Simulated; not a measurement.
Method: DFT PBE, scalar-relativistic, plane waves, PAW. All cells share a 420 eV cutoff and Γ-centred k meshes spaced at most about 0.3 Å⁻¹ (about 0.25 or finer for metals, 2π included). No spin polarisation.

All energies are static (0 K, no zero-point motion).

Two forms of ScIn2Sb3 were relaxed alike.

A.

```yaml
crystal:
  lattice:
    - [4.31565, 0.00000, 0.00000]
    - [0.00000, 4.31565, 0.00000]
    - [0.00000, 0.00000, 8.83598]
  atoms:
    - { symbol: Sc, position: [0.00000, 0.00000, 0.35051] }
    - { symbol: In, position: [0.50000, 0.00000, 0.98295] }
    - { symbol: In, position: [0.00000, 0.50000, 0.98295] }
    - { symbol: Sb, position: [0.50000, 0.00000, 0.61150] }
    - { symbol: Sb, position: [0.00000, 0.50000, 0.61150] }
    - { symbol: Sb, position: [0.50000, 0.50000, 0.27539] }
```

B.

```yaml
crystal:
  lattice:
    - [2.05857, -8.93009, 0.00000]
    - [2.05857, 8.93009, 0.00000]
    - [0.00000, 0.00000, 4.58415]
  atoms:
    - { symbol: Sc, position: [0.00000, 0.00000, 0.00000] }
    - { symbol: In, position: [0.17990, 0.82010, 0.50000] }
    - { symbol: In, position: [0.82010, 0.17990, 0.50000] }
    - { symbol: Sb, position: [0.50000, 0.50000, 0.50000] }
    - { symbol: Sb, position: [0.37125, 0.62875, 0.00000] }
    - { symbol: Sb, position: [0.62875, 0.37125, 0.00000] }
```

Question: Which is lower in energy, and by how much?

Answer: B is lower, by 24 meV/atom. A has space group P4mm (No. 99), 27.4 Å³/atom and no gap on its mesh; B has space group Cmmm (No. 65), 28.1 Å³/atom and no gap. Counting Sb atoms around In and Sc (those within 1.25 times the shortest such distance or 1.15 times the sum of covalent radii, 1.27 where that leaves under three; a plus sign parts nearer from farther groups), A has Sc 8, In 3 and B has Sc 8, In 4+2. A holds Sb–Sb nets (shortest 3.05 Å); in B the shortest Sb–Sb distance is 3.25 Å, near bonding range too. Both come from invented guesses. The lowest form computed isn't among them: it has space group P3m1 (No. 156), 33.4 Å³/atom and lies 27 meV/atom below the best shown.

For metals, differences of a few meV/atom aren't resolved. These runs have no spin–orbit coupling, which can matter for Sb. Cells relaxed within their symmetry can be saddle points. Some types were kept out of the candidates beforehand, so the set may lack a known form.
